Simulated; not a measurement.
**La, diamond: geometry optimisation**

All numbers below come from an electronic-structure code, DFT, BLYP, plane waves (420 eV) with PAW, scalar-relativistic. (PAW data from PBE, frozen cores regenerated.)

k-point mesh 8×8×8, Fermi-Dirac smearing 0.1 eV, no spin polarisation. Cell and atoms relax.

Starting structure:

```cif
data_structure
_symmetry_space_group_name_H-M 'P 1'
_symmetry_Int_Tables_number 1
_cell_length_a 5.2277
_cell_length_b 5.2277
_cell_length_c 5.2277
_cell_angle_alpha 60.000
_cell_angle_beta 60.000
_cell_angle_gamma 60.000
_cell_volume 101.02
loop_
_atom_site_label
_atom_site_type_symbol
_atom_site_fract_x
_atom_site_fract_y
_atom_site_fract_z
_atom_site_occupancy
La1 La 0.12500 0.12500 0.12500 1
La2 La 0.87500 0.87500 0.87500 1
```

The pressure at the start is -2.4 GPa. By how much does the volume change?

From 50.51 to 40.71 Å³ per atom, -19.4 %. The final cell has a = 6.880 Å.

How much energy does the relaxation gain?

108.6 meV per atom.

Timing: the BLYP relaxation behind this (2 atoms in its input) took 9.5 s of wall time on 2 threads of Arm Neoverse V1. The host was shared, and the program was a development build.
